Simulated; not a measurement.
# CaCl2: a single-point run

The task is a single-point run on CaCl2. The structure is shown as the input types it. The cell is built on a prototype (3R-MoS2 type) and needn't be the phase found in nature.

Computed with an electronic-structure code (density functional or hybrid calculation with the settings of its input, plane waves (as first typed), unless a step's input says otherwise).

1 further run of the same task is left out (it didn't finish).

## (1) The system as given

Symmetry: R3m, No. 160, trigonal system. The conventional cell has a = 3.884 Å, b = 3.884 Å, c = 18.645 Å, α = 90.00°, β = 90.00°, γ = 120.00°. Ca (site symmetry 3m) is surrounded by 6 Cl at 2.76 Å. Cl (site symmetry 3m) is surrounded by 3 Ca at 2.76 Å.

As a file:

```xyz
3
Lattice="1.9419 1.1211 6.2149 -1.9419 1.1211 6.2149 0.0000 -2.2423 6.2149" Properties=species:S:1:pos:R:3 pbc="T T T"
Ca    0.0000    0.0000    0.0009
Cl    0.0000    0.0000    7.8261
Cl    0.0000    0.0000    4.6028
```

## (2) The calculation

The input, input.yaml:

```yaml
crystal:
  lattice:
    - [1.9418859786, 1.1211483925, 6.2149034122]
    - [-1.9418859786, 1.1211483925, 6.2149034122]
    - [0.0, -2.2422967849, 6.2149034122]
  atoms:
    - { symbol: Ca, position: [4.85455e-05, 4.85455e-05, 4.85455e-05] }
    - { symbol: Cl, position: [0.4197488125, 0.4197488125, 0.4197488125] }
    - { symbol: Cl, position: [0.2468693087, 0.2468693087, 0.2468693087] }
kpoints:
  mp_grid: { grid: [6, 6, 6] }
hamiltonian:
  xc: pbe
scf:
  occupations: { method: fixed }
  n_extra_bands: 4
  max_iter: 56
output:
  forces: true
  stress: true
  eigenvalues: true
basis:
  ecutwfc: 160
```

On the command line:

```bash
$ dft run input.yaml --threads 4 --pin off --max-ram 3686MiB --backend cpu --events-out ev --progress --plain --runs-dir out
```

**Question.** How will this run end, and is anything wrong with its input?

This run ends as converged, with warnings (cutoff below recommended). Its log warns: «basis.ecutwfc = 160 eV is below the records' recommended 420 eV ...»

In the input, basis.ecutwfc is 160. The basis cutoff is far too low: the plane waves can't represent the orbitals near the cores. The potentials' recommended cutoff is 420 eV.

Run again and compare: delete basis.ecutwfc (the default then holds).

Of two timed runs behind this (inputs of 3 atoms), the shorter took 2.7 s of wall time and the longer 4.8 s, on 4 threads (processor not recorded). Of these: PBE single point, 4.8 s. The program was a development build.
